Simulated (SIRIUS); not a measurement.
# CuO under changes of volume

One of the cells (12.857 Å³/atom); the others are scaled copies at fixed shape and fractional positions:

```xyz
2
Lattice="0.0000 2.3427 2.3427 2.3427 0.0000 2.3427 2.3427 2.3427 0.0000" Properties=species:S:1:pos:R:3 pbc="T T T"
Cu    0.0000    0.0000    0.0000
O     1.1713    1.1713    1.1713
```

Measurements of this composition are mostly on another form, of space group No. 15.

| Quantity | Value |
| --- | --- |
| Program | SIRIUS 7.10.0 |
| Functional | PBE |
| Potentials or basis | PseudoDojo 0.4.1 PBE standard (scalar relativistic) |
| Cutoff | 1254 eV |
| Density cutoff | 5016 eV |
| k mesh | 10 × 10 × 10 |
| Occupations | fermi-dirac, width 0.05 eV |
| Spin | no spin polarisation |

```csv
volume (Å³/atom),energy over the lowest point (meV/atom),pressure (GPa)
11.848,0.00,-3.2
12.100,7.14,-5.7
12.353,?,?
12.857,48.68,-11.5
13.109,67.98,-13.0
13.361,89.48,-14.3
```

Problem. What does the run at 12.353 Å³/atom give?

Solution. Energy over the lowest point 17.90 meV/atom; pressure -7.9 GPa.

Worked out: A Birch-Murnaghan fit of order 3 (a polynomial in V^(-2/3)) to the other rows has its minimum at 11.55 Å³/atom, just outside them, with B0 = V·E''(V) = 137 GPa and B' = 4.6. It gives 17.94 meV/atom at 12.353 Å³/atom, against the run's 17.90, and -dE/dV = -7.9 GPa, against -7.9.

Energies are extrapolated to zero smearing.

Caveats: an odd number of electrons without spin polarisation forces a metal; a magnetic or distorted state may lie lower; the run has no spin polarisation.

Time and hardware: 6 timed runs behind this (PBE single point; inputs of 2 atoms) took 55 to 77 s of wall time each (median 66 s), on one thread of Arm Neoverse V1. The hosts were shared with other jobs.
